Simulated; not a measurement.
A crystal relaxed with r2SCAN in a plane-wave code has space group P2_1/c (No. 14) and a = 5.154 Å, b = 5.226 Å, c = 5.331 Å, β = 99.4°.

| atom | site | x | y | z |
| --- | --- | --- | --- | --- |
| Zr | 4e | 0.2761 | 0.4579 | 0.7097 |
| Xx | 4e | 0.4496 | 0.7427 | 0.9779 |
| Xx | 4e | 0.0689 | 0.3330 | 0.3446 |

r2SCAN gives an indirect gap of 4.16 eV, from Γ to Y₂; the least direct gap is 4.22 eV at k = (-1/2, 0, 1/6). With HSE06 the valence top lies at Γ and the conduction bottom at Y₂, 5.21 eV higher; the smallest vertical gap, at k = (-1/2, 0, 1/6), is 5.28 eV. Meshes: r2SCAN 6×6×6, HSE06 4×4×4. r2SCAN's ε∞ is a tensor with principal values 4.6, 5.0, 5.0.

Q: Which element is Xx?
A. S
B. O
C. Te
D. Se

A: B. Xx is O: ZrO2 on the sites of monoclinic HfO2 (relaxed group P2_1/c). Around Zr lie 7 O at 2.05–2.27 Å; around O lie 4 Zr at 2.15–2.27 Å; around O lie 3 Zr at 2.05–2.16 Å.

(Simulation; spin polarisation is off.)

Coordinates of k points refer to the reciprocal vectors of the primitive cell of the runs.

The meshes of the hybrids are coarse, so their gaps aren't converged to the digits shown.

For a response run the program warns that the ground state's bands aren't all converged, so ε∞ carries an extra error.

Run times: 7 timed runs behind this (inputs of 12 atoms) took 47 s to 2.7 min of wall time each (median 2 min), on one NVIDIA H100 GPU, with 2 threads of AMD EPYC 7R13 (Zen 3). Among them: r2SCAN single point, 47 s; r2SCAN relaxation, 75 s; HSE06 single point, 2.6 min. This isn't a like-for-like benchmark. The hosts were shared, so the times are rough. The program was a development build.
